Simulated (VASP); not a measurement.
Crystal: CrBr2.

```
Cr Br
1.0
     0.00000    3.30753    3.30753
     3.30753    0.00000    3.30753
     3.30753    3.30753    0.00000
Cr Br
1 2
Direct
  0.00000 0.00000 0.00000
  0.25000 0.25000 0.25000
  0.75000 0.75000 0.75000
```

Measurements of this composition are mostly on another form, of space group No. 12.

Base run:

```yaml
Program: VASP 6.6.1
Functional: PBEsol
Potentials_or_basis: VASP PAW PBE potentials, release 64 (Cr_pv, Br)
Cutoff: 520 eV
k_mesh: 5 × 5 × 5
Occupations: gaussian, width 0.05 eV
Spin: no spin polarisation
Hubbard_terms: Cr d U = 7 eV
```

Its results: band gap on the k mesh 2.88 eV, indirect (least direct gap 3.33 eV); pressure -1.9 GPa.

Q: The run is repeated on the same cell with these changes: hubbard terms from Cr d U = 7 eV to none; further incar settings from ALGO = Fast; EDIFF = 1e-07 to ALGO = Normal; EDIFF = 1e-06. What comes out?

A: Band gap on the k mesh 0.06 eV, indirect (least direct gap 0.10 eV); pressure -10.1 GPa.

Caveats: the PAW data sets were made with another functional, which shifts forces and pressure a little; an odd mesh through Γ misses points on the zone boundary, where band edges often lie.

Not every run made on this cell is shown here.

Wall times with 3 atoms in the input: PBEsol single point, 10 s on one MPI rank of Intel Xeon 6975P-C (Granite Rapids); PBEsol+U single point, 23 s on one MPI rank of Intel Xeon Platinum 8375C (Ice Lake). Launch command: `mpirun -np 1 vasp_std > vasp.out`. The times give a sense of scale, and aren't a controlled comparison. The hosts were shared with other jobs, which can slow a run.
